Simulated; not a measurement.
**Br started on a F site at the face of a (001) slab of diamond, 9.8 Å thick as cut, ended by F**

Computed with DFT, PBEsol, PAW, plane waves.

Command (of this form; memory limits and the device number are left out):

```sh
dft run in.yaml --threads 7 --pin off --runs-dir r --events-out ev --progress --plain
```

The input less its lattice and atoms:

```yaml
kpoints:
  mp_grid: { grid: [3, 3, 1] }
hamiltonian:
  xc: pbesol
scf:
  occupations: { method: fermi_dirac, width: 0.01 }
relax:
  f_tol: 0.03
  max_steps: 80
  escape_saddle: false
  adjacent_minimum: "off"
output:
  forces: true
  eigenvalues: true
  populations: true
```

Start:

```
C F Br
1.0
     3.55380    3.55380    0.00000
    -3.55380    3.55380    0.00000
     0.00000    0.00000   25.27296
C F Br
48 7 1
Cartesian
  -0.3445 0.3460 7.7352
  0.0004 7.0881 11.3127
  -0.0149 7.0779 14.8513
  0.3346 3.2174 7.7445
  0.0019 3.5464 11.2862
  -0.0168 3.5179 14.8821
  -2.6512 4.4130 8.6281
  0.8830 0.9007 12.2065
  0.8735 0.8893 15.7580
  0.8615 4.4621 8.6580
  0.8941 4.4485 12.2152
  0.8838 4.4511 15.7462
  2.1142 4.9801 7.7437
  1.7500 5.3364 11.3155
  -1.7565 1.7917 14.8328
  1.4564 2.0969 7.7602
  -1.7715 5.3311 11.3060
  1.7785 1.7849 14.8619
  -0.9088 2.6837 8.6286
  -0.8612 2.6628 12.1784
  -0.8844 2.6399 15.7576
  2.6471 2.6758 8.6225
  -0.8819 6.2149 12.1701
  -0.8706 6.2252 15.7458
  -1.7463 3.5888 9.5287
  -1.7820 3.5597 13.1150
  -1.7613 3.5584 16.6469
  1.7833 3.5283 9.5170
  1.8145 3.5483 13.0576
  1.7774 3.5634 16.6452
  2.6536 4.4089 10.4182
  2.6779 4.4286 13.9997
  2.3480 4.7461 17.5219
  -0.8745 4.4329 10.4634
  -0.8970 4.4108 13.9801
  -0.5739 4.1278 17.5448
  0.0110 1.7648 9.5386
  0.0068 1.7951 13.0918
  -0.0107 1.7790 16.6268
  0.0029 5.3092 9.5385
  -0.0219 5.3222 13.0910
  0.0147 5.3447 16.6364
  0.8761 6.2112 10.3924
  0.8879 6.2054 14.0002
  1.2265 5.8621 17.5263
  0.8840 2.6588 10.4301
  0.8786 2.6910 13.9874
  0.5966 2.9753 17.5200
  -3.1185 3.1309 6.9750
  -0.4410 3.9852 7.0308
  1.3566 5.7441 7.0075
  -1.3589 4.9066 6.9603
  -0.4772 0.4900 18.2919
  -3.0745 3.1132 18.2960
  1.2972 2.2266 18.2729
  -1.3152 4.8869 18.2587
```

Steps:

```
 step  energy less the first (eV)  largest force component (eV/Å)
start                       0.000                          44.203
    1                     -37.948                          22.159
    2                     -55.147                          12.022
    3                     -64.765                           6.607
    4                     -69.920                           3.604
    5                     -72.066                           1.909
    6                     -73.039                           0.864
    7                     -73.472                           0.490
    8                     -73.629                           0.274
    9                     -73.660                           0.158
   10                     -73.664                           0.036
   11                     -73.664                           0.011
```

A structure on the way, about -55.15 eV from the start:

```
C F Br
1.0
     3.55380    3.55380    0.00000
    -3.55380    3.55380    0.00000
     0.00000    0.00000   25.27296
C F Br
48 7 1
Direct
  0.99987 0.09487 0.30941
  0.99856 0.99780 0.44753
  0.99727 0.99772 0.58844
  0.49923 0.40476 0.31008
  0.49961 0.49904 0.44727
  0.49703 0.49827 0.58744
  0.24966 0.01217 0.34268
  0.25046 0.00000 0.48288
  0.24906 0.99882 0.62490
  0.74887 0.48634 0.34343
  0.75097 0.50028 0.48300
  0.75149 0.49849 0.62026
  0.99911 0.40445 0.30994
  0.99841 0.50207 0.44757
  0.00113 0.49719 0.58636
  0.49972 0.09100 0.30982
  0.50000 0.99854 0.44759
  0.50015 0.00015 0.58867
  0.25011 0.48521 0.34293
  0.25105 0.49885 0.48240
  0.24716 0.49576 0.62039
  0.74855 0.01629 0.34238
  0.74984 0.99780 0.48219
  0.75142 0.99713 0.62460
  0.25377 0.74946 0.37535
  0.24952 0.75124 0.51832
  0.25041 0.72852 0.65679
  0.74795 0.24755 0.37944
  0.75257 0.24661 0.51719
  0.75176 0.26192 0.65727
  0.99630 0.24795 0.41324
  0.00045 0.24652 0.55297
  0.99894 0.34041 0.69006
  0.50032 0.74817 0.41249
  0.49644 0.74921 0.55312
  0.50041 0.62911 0.68895
  0.24879 0.24778 0.37982
  0.25224 0.24954 0.51776
  0.24810 0.26220 0.65686
  0.74920 0.74804 0.37560
  0.74704 0.75017 0.51799
  0.75366 0.72968 0.65651
  0.99897 0.74989 0.41125
  0.99844 0.74879 0.55320
  0.99924 0.65344 0.69028
  0.49847 0.24862 0.41333
  0.50153 0.25093 0.55298
  0.50129 0.34386 0.68830
  0.00153 0.91931 0.27080
  0.49872 0.58626 0.27307
  0.99841 0.58046 0.27198
  0.49962 0.92376 0.27000
  0.00097 0.17214 0.72923
  0.00473 0.83060 0.72862
  0.49437 0.19590 0.73136
  0.50405 0.86198 0.73223
```

End:

```xyz
56
Lattice="3.5538 3.5538 0.0000 -3.5538 3.5538 0.0000 0.0000 0.0000 25.2730" Properties=species:S:1:pos:R:3 pbc="T T T"
C     3.2358    3.8701    7.8175
C     0.0080    7.0980   11.2920
C     0.0024    7.1036   14.9074
C     0.3128    3.2393    7.8155
C    -0.0137    3.5659   11.3026
C    -0.0022    3.5543   14.7978
C     0.8315    0.9437    8.6238
C    -2.6585    4.4333   12.1776
C    -2.6632    4.4433   15.8302
C     0.9391    4.3899    8.6211
C     0.8757    4.4538   12.1935
C     0.8821    4.4420   15.6519
C     2.0896    5.0163    7.8156
C     1.7630    5.3430   11.3024
C     1.7711    5.3349   14.8008
C     1.4590    2.0932    7.8175
C    -1.7691    5.3213   11.2924
C     1.7739    1.7782   14.9037
C    -0.8377    2.6130    8.6211
C    -0.9016    2.6765   12.1935
C    -0.8898    2.6700   15.6519
C     2.6084    2.7206    8.6238
C    -0.8811    6.2106   12.1776
C    -0.8911    6.2154   15.8302
C    -1.7790    3.5544    9.4319
C    -1.7901    3.5654   13.0807
C    -1.7129    3.5061   16.6521
C     1.7724    3.5566    9.6059
C     1.7851    3.5448   13.0678
C     1.7219    3.6122   16.6228
C     2.6611    4.4448   10.4592
C     2.6742    4.4318   13.9619
C     2.3355    4.7705   17.4437
C    -0.8907    4.4429   10.3560
C    -0.9026    4.4547   13.9658
C    -0.5465    4.0986   17.5077
C    -0.0044    1.7797    9.6059
C     0.0074    1.7671   13.0678
C    -0.0600    1.8302   16.6228
C    -0.0022    5.3312    9.4319
C    -0.0133    5.3423   13.0807
C     0.0460    5.2650   16.6520
C     0.8862    6.2198   10.3556
C     0.8747    6.2313   13.9653
C     1.1893    5.9166   17.4154
C     0.8842    2.6679   10.4593
C     0.8969    2.6553   13.9569
C     0.5948    2.9574   17.4100
F     0.0013    7.1047    6.5479
F    -0.0042    3.5564    6.5448
F     1.7728    5.3332    6.5448
F    -1.7756    5.3278    6.5479
F     2.6270    4.4790   18.7261
F     0.8108    6.2949   18.6448
F     1.0248    2.5274   18.6083
Br   -0.7569    4.3088   19.4526
```

The calculation finished and met its thresholds.

Time: 2.8 min of wall time on 7 threads of a Neoverse-V2 processor, on a host shared with other runs; peak host memory 2.8 GiB.

(1) How much energy did the relaxation gain, and which atom moved most?

Results:

(1) 73.66 eV in 11 steps, from a start with small random displacements; atom 56 (Br) moved 1.44 Å, the median atom 0.07 Å (drift of the whole cell removed).
